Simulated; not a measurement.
All numbers below come from DFT PBE, scalar-relativistic, plane waves, PAW. Settings: cutoff 420 eV, Γ-centred meshes spaced at most about 0.3 Å⁻¹, and about 0.25 Å⁻¹ or finer for metals (2π included), Gaussian smearing. No spin polarisation.

All energies are static (0 K, no zero-point motion).

Question: Order these relaxed structures of ScGa₃N₂ by energy, lowest first, with the energy over the lowest of them.
A.

```cif
data_structure
_symmetry_space_group_name_H-M 'P3m1'
_symmetry_Int_Tables_number 156
_cell_length_a 3.2327
_cell_length_b 3.2327
_cell_length_c 9.9737
_cell_angle_alpha 90.000
_cell_angle_beta 90.000
_cell_angle_gamma 120.000
_cell_volume 90.27
loop_
_atom_site_label
_atom_site_type_symbol
_atom_site_symmetry_multiplicity
_atom_site_Wyckoff_symbol
_atom_site_fract_x
_atom_site_fract_y
_atom_site_fract_z
_atom_site_occupancy
Sc1 Sc 1 a 0.00000 0.00000 0.72688 1
Ga1 Ga 1 a 0.00000 0.00000 0.26506 1
Ga2 Ga 1 b 0.33333 0.66667 0.50088 1
Ga3 Ga 1 b 0.33333 0.66667 0.99537 1
N1 N 1 a 0.00000 0.00000 0.93284 1
N2 N 1 b 0.33333 0.66667 0.19437 1
```

B.

```cif
data_structure
_symmetry_space_group_name_H-M 'P4/mmm'
_symmetry_Int_Tables_number 123
_cell_length_a 2.9531
_cell_length_b 2.9531
_cell_length_c 10.3291
_cell_angle_alpha 90.000
_cell_angle_beta 90.000
_cell_angle_gamma 90.000
_cell_volume 90.08
loop_
_atom_site_label
_atom_site_type_symbol
_atom_site_symmetry_multiplicity
_atom_site_Wyckoff_symbol
_atom_site_fract_x
_atom_site_fract_y
_atom_site_fract_z
_atom_site_occupancy
Sc1 Sc 1 a 0.00000 0.00000 0.00000 1
Ga1 Ga 2 h 0.50000 0.50000 0.24618 1
Ga2 Ga 1 d 0.50000 0.50000 0.50000 1
N1 N 2 g 0.00000 0.00000 0.20257 1
```

C.

```cif
data_structure
_symmetry_space_group_name_H-M 'P6/mmm'
_symmetry_Int_Tables_number 191
_cell_length_a 5.4257
_cell_length_b 5.4257
_cell_length_c 3.1953
_cell_angle_alpha 90.000
_cell_angle_beta 90.000
_cell_angle_gamma 120.000
_cell_volume 81.46
loop_
_atom_site_label
_atom_site_type_symbol
_atom_site_symmetry_multiplicity
_atom_site_Wyckoff_symbol
_atom_site_fract_x
_atom_site_fract_y
_atom_site_fract_z
_atom_site_occupancy
Sc1 Sc 1 a 0.00000 0.00000 0.00000 1
Ga1 Ga 3 g 0.50000 0.00000 0.50000 1
N1 N 2 c 0.33333 0.66667 0.00000 1
```

D.

```cif
data_structure
_symmetry_space_group_name_H-M 'R3m:H'
_symmetry_Int_Tables_number 160
_cell_length_a 3.2385
_cell_length_b 3.2385
_cell_length_c 30.4060
_cell_angle_alpha 90.000
_cell_angle_beta 90.000
_cell_angle_gamma 120.000
_cell_volume 276.17
loop_
_atom_site_label
_atom_site_type_symbol
_atom_site_symmetry_multiplicity
_atom_site_Wyckoff_symbol
_atom_site_fract_x
_atom_site_fract_y
_atom_site_fract_z
_atom_site_occupancy
Sc1 Sc 3 a 0.33333 0.66667 0.26211 1
Ga1 Ga 3 a 0.66667 0.33333 0.10457 1
Ga2 Ga 3 a 0.66667 0.33333 0.18843 1
Ga3 Ga 3 a 0.00000 0.00000 0.01745 1
N1 N 3 a 0.33333 0.66667 0.32920 1
N2 N 3 a 0.00000 0.00000 0.08185 1
```

E.

```cif
data_structure
_symmetry_space_group_name_H-M 'P-4m2'
_symmetry_Int_Tables_number 115
_cell_length_a 4.0621
_cell_length_b 4.0621
_cell_length_c 5.6708
_cell_angle_alpha 90.000
_cell_angle_beta 90.000
_cell_angle_gamma 90.000
_cell_volume 93.57
loop_
_atom_site_label
_atom_site_type_symbol
_atom_site_symmetry_multiplicity
_atom_site_Wyckoff_symbol
_atom_site_fract_x
_atom_site_fract_y
_atom_site_fract_z
_atom_site_occupancy
Sc1 Sc 1 a 0.00000 0.00000 0.00000 1
Ga1 Ga 2 g 0.50000 0.00000 0.47581 1
Ga2 Ga 1 b 0.50000 0.50000 0.00000 1
N1 N 2 g 0.50000 0.00000 0.11196 1
```

Answer: E (0 meV/atom), D (31 meV/atom), A (74 meV/atom), B (455 meV/atom), C (684 meV/atom). Forms: E P-4m2; D R3m; A P3m1; B P4/mmm; C P6/mmm. Counting N atoms around Ga and Sc (those within 1.25 times the shortest such distance or 1.15 times the sum of covalent radii; a plus sign parts nearer from farther groups; the shortest distance is added where it is long for a bond; a slash parts the counts of unlike sites): E has Sc 4, Ga 1/4; D has Sc 1, Ga 3/4/3+3 from 3.7 Å; A has Sc 1, Ga 1 from 3.1 Å/3/4; B has Sc 2, Ga 4/8 from 3.7 Å; C has Sc 6 from 3.1 Å, Ga 4. Origin: A, B, C and E, invented; D, invented, then shaken at random and relaxed again. Shaken at random and relaxed again, A falls into D, 43 meV/atom lower, so it is a saddle point or a shallow minimum.

Cells without such a test can be saddle points. Some structure types and database cells were kept out of the candidates from the start, so a known form may be missing.
